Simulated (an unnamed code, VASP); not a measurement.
## One calculation of AlPH3, two programs

Contents of INCAR:

```
  PREC = Accurate
  ENCUT = 520
  EDIFF = 1E-6
  ISMEAR = 0
  SIGMA = 0.05
  LREAL = False
  LASPH = True
  NELM = 150
  ALGO = Normal
  ISIF = 2
  LWAVE = False
  LCHARG = False
  ISPIN = 2
  MAGMOM = 0 0 0 0 1
  LORBIT = 11
  LDIPOL = True
  IDIPOL = 3
  DIPOL = 0.5 0.5 0.327
  GGA = PE
  IVDW = 12
  NBANDS = 18
```

KPOINTS

```
Automatic mesh
0
Gamma
  9 9 1
```

The input POSCAR:

```
AlPH3
1.0
    3.9064435105      0.0000000000      0.0000000000
   -1.9532217553      3.3830793186      0.0000000000
    0.0000000000      0.0000000000     21.1001168416
Al P H
1 1 3
Direct
    0.3333333333      0.6666666667      0.2945180952
    0.6666666667      0.3333333333      0.2569888770
    0.3333333333      0.6666666667      0.3696717369
    0.6666666667      0.3333333333      0.1895724100
    0.6666666667      1.3333333333      0.5260689751
```

Input for the unnamed code:

```yaml
crystal:
  lattice:
    - [3.9064435105, 0.0, 0.0]
    - [-1.9532217553, 3.3830793186, 0.0]
    - [0.0, 0.0, 21.1001168416]
  atoms:
    - { symbol: Al, position: [0.3333333333, 0.6666666667, 0.2945180952] }
    - { symbol: P, position: [0.6666666667, 0.3333333333, 0.256988877] }
    - { symbol: H, position: [0.3333333333, 0.6666666667, 0.3696717369] }
    - { symbol: H, position: [0.6666666667, 0.3333333333, 0.18957241] }
    - { symbol: H, position: [0.6666666667, 1.3333333333, 0.5260689751], spin: 1.0 }
basis:
  ecutwfc: 420
kpoints:
  mp_grid: { grid: [9, 9, 1] }
hamiltonian:
  xc: pbe
  dispersion: d3bj
scf:
  occupations: { method: gaussian, width: 0.05 }
output:
  forces: true
  eigenvalues: true
  populations: true
magnetization:
  spin_polarized: true
efield:
  axis: 3
  dipole_correction: true
  ramp_width: 0.04
```

Alike in both runs: task single point; functional PBE; dispersion D3(BJ); k mesh 9 × 9 × 1; occupations gaussian, width 0.05 eV; collinear spin.

|  | VASP | unnamed code |
| --- | --- | --- |
| version | VASP 6.6.1 | unnamed code |
| potentials or method | VASP PAW PBE potentials, release 64 (Al, P, H) | scalar-relativistic, plane waves, PAW |
| plane-wave cutoff (eV) | 520 | 420 |
| valence electrons in the cell | 11 | 11 |

|  | VASP | unnamed code | unnamed code less VASP |
| --- | --- | --- | --- |
| gap on the k mesh at the Fermi level (eV) | 3.19 | 3.20 | +0.003 |
| least direct gap on the mesh (eV) | 3.19 | 3.20 | +0.003 |
| rms of the force components (eV/Å) | 0.012 | 0.003 | -0.0089 |
| net moment per atom (μB) | 0.20 | 0.20 | 0.000 |
| size of the moment on the site where the two differ most (μB) | 0.38 | 0.95 | +0.574 |

Site moments also hang on the region over which each program counts them. Atom by atom the forces differ by 0.012 eV/Å (rms over components). The unnamed code warned: «stability_check_not_made».

How long it took:

- unnamed code: 18 s of wall time on 1 thread of an Arm Neoverse V2, started by `dft run input.yaml --threads 1 --pin off --max-ram 3072MiB --backend cpu --events-out ev --progress --plain --runs-dir out`.

Each time is that of a single run on a host shared with other jobs, which can slow it. A run may also have computed things that aren't shown. The unnamed code was a development build. These times show the scale of the cost.
